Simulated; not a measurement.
Level of theory: DFT PBE, scalar-relativistic, plane waves, PAW. Settings: cutoff 420 eV, Γ-centred meshes spaced at most about 0.3 Å⁻¹, and about 0.25 Å⁻¹ or finer for metals (2π included), Gaussian smearing. No spin polarisation.

These are static total energies at zero pressure.

Two relaxed structures of NiGe3O4:

A.

```
Ni Ge O
1.0
    -3.04597    3.04597    4.84304
     3.04597   -3.04597    4.84304
     3.04597    3.04597   -4.84304
Ni Ge O
1 3 4
Direct
  0.25000 0.75000 0.50000
  0.02233 0.52233 0.50000
  0.47767 0.97767 0.50000
  0.75000 0.25000 0.50000
  0.61693 0.32472 0.70778
  0.61693 0.90915 0.29222
  0.67528 0.38307 0.29222
  0.09085 0.38307 0.70778
```

B.

```
Ni Ge O
1.0
     5.14249    0.00000    0.00000
     0.00000    5.14249    0.00000
     0.00000    0.00000    4.68794
Ni Ge O
1 3 4
Direct
  0.00000 0.00000 0.07292
  0.50000 0.00000 0.78836
  0.50000 0.50000 0.25095
  0.00000 0.50000 0.78836
  0.25248 0.74752 0.01485
  0.74752 0.25248 0.01485
  0.74752 0.74752 0.01485
  0.25248 0.25248 0.01485
```

Task: Which is lower in energy, and by how much?

Result: B is lower, by 225 meV/atom. A has space group I-4m2 (No. 119), 22.5 Å³/atom and a gap of 0.59 eV on its mesh; B has space group P4mm (No. 99), 15.5 Å³/atom and no gap. The shortest distance is 1.81 Å (Ge–O) in A and 1.86 Å (Ni–O) in B. A holds Ge–Ge units of three or more atoms (shortest 2.64 Å); in B the shortest Ge–Ge distance is 3.36 Å. In A, around Ni lie 2 Ge at 2.21 Å; Ge on a site of symmetry 2mm is surrounded by 2 O at 1.85 Å, 1 Ni at 2.21 Å and 1 Ge at 2.64 Å; O has 2 Ge at 1.81–1.85 Å; 1 more site not described. In B, Ni has 4 O at 1.86 Å; Ge on a site of symmetry 2mm is surrounded by 4 O at 2.11 Å; O has 1 Ni at 1.86 Å and 3 Ge at 2.11 Å; 1 more site not described. Both come from invented guesses.

No dispersion correction is applied, so the spacing and binding between layers, chains or molecules are poorly described (I-4m2, P4mm), and this can change margins and order among such cells. Kohn–Sham gaps at this level usually fall short of measured ones. In such compounds of Ni a zero gap at this level may well be an artefact, since no Hubbard U is applied. A magnetic state wasn't ruled out in cells without spin, among them P4mm. Cells relaxed within their symmetry can be saddle points.
